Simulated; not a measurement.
# PaRh₃ (AuCu3-type structure)

The computed numbers are results of LDA, scalar-relativistic (collinear spin) in a plane-wave PAW code at 420 eV, 8×8×8 k-mesh, Gaussian smearing of 0.05 eV. The datasets are the program's generated set soft_2.

Space group Pm-3m (No. 221). a = 3.973 Å, b = 3.973 Å, c = 3.973 Å, α = 90.00°, β = 90.00°, γ = 90.00°
```
atom  site  symmetry       x       y       z
  Pa    1a      m-3m  0.0000  0.0000  0.0000
  Rh    3c    4/mm.m  0.0000  0.5000  0.5000
```

The start was a prototype's sites filled with these elements; the Crystallography Open Database holds the compound in this structure.

Magnetic state: non-magnetic, site spin moments none.

Task: Which orbitals carry the states at the Fermi level, and how many states are there?

Result: Within 0.1 eV of it: Rh 4d 79 % (shares among the projected shells). The density of states at the Fermi level is about 3.3 states/eV per cell, averaged over 0.3 eV.

Density of states (tetrahedra, averaged over 0.3 eV; states/eV per cell of 4 atoms; energy in eV from the Fermi level; projections on Löwdin-orthogonalised atomic orbitals, summed over sites):

```csv
E,total,Rh 4d up,Rh 4d down,Pa 5f up,Pa 5f down,Pa 6d up
-5.80,0.7,0.1,0.1,0.0,0.0,0.1
-5.50,1.6,0.4,0.4,0.0,0.0,0.2
-5.20,3.3,1.0,1.0,0.0,0.0,0.4
-4.90,6.1,2.0,2.0,0.1,0.1,0.6
-4.60,8.0,2.8,2.8,0.1,0.1,0.6
-4.30,6.7,2.5,2.5,0.1,0.1,0.4
-4.00,6.5,2.5,2.5,0.1,0.1,0.3
-3.70,6.3,2.5,2.5,0.1,0.1,0.4
-3.40,4.7,1.9,1.9,0.1,0.1,0.2
-3.10,2.7,1.1,1.1,0.0,0.0,0.2
-2.80,4.3,1.8,1.8,0.1,0.1,0.2
-2.50,7.4,3.1,3.1,0.2,0.2,0.3
-2.20,13.2,5.5,5.5,0.5,0.5,0.4
-1.90,9.5,3.7,3.7,0.4,0.4,0.3
-1.60,6.6,2.5,2.5,0.3,0.3,0.2
-1.30,5.5,2.2,2.2,0.2,0.2,0.1
-1.00,4.1,1.6,1.6,0.1,0.1,0.1
-0.70,3.8,1.4,1.4,0.1,0.1,0.2
-0.40,3.0,1.0,1.0,0.1,0.1,0.2
-0.10,2.9,1.1,1.1,0.1,0.1,0.1
0.20,3.5,1.4,1.4,0.1,0.1,0.1
0.50,1.7,0.5,0.5,0.2,0.2,0.1
0.80,0.8,0.0,0.0,0.3,0.3,0.0
1.10,1.0,0.0,0.0,0.4,0.4,0.0
1.40,6.7,0.3,0.3,2.9,2.9,0.1
1.70,20.2,1.1,1.1,8.6,8.6,0.2
2.00,14.6,1.1,1.1,5.9,5.9,0.2
2.30,2.7,0.2,0.2,0.9,0.9,0.1
2.60,1.1,0.1,0.1,0.2,0.2,0.2
2.90,3.4,0.4,0.4,0.1,0.1,0.9
3.20,7.0,1.0,1.0,0.2,0.2,1.8
3.50,5.2,0.8,0.8,0.1,0.1,1.2
3.80,3.3,0.4,0.4,0.1,0.1,0.8
4.10,2.4,0.2,0.2,0.1,0.1,0.5
4.40,1.3,0.1,0.1,0.0,0.0,0.3
4.70,0.8,0.1,0.1,0.0,0.0,0.2
5.00,0.8,0.1,0.1,0.0,0.0,0.2
```

For elements this heavy, spin–orbit coupling would shift levels and gaps; it isn't included here. The starting moments died out; a magnetic state reached from other starts isn't excluded. The relaxed cell is 5 % smaller in volume than the cell of this structure in the Crystallography Open Database (16.45 Å³/atom, 1973).

The run behind this (4 atoms in its input, 2 SCF iterations) took 26 s on 4 threads of Arm Neoverse N1. The command was `dft run input.yaml --threads 4 --pin off --max-ram 4096MiB --backend cpu --events-out ev --progress --plain --runs-dir out`. The host was shared with other jobs. The program was a development build.
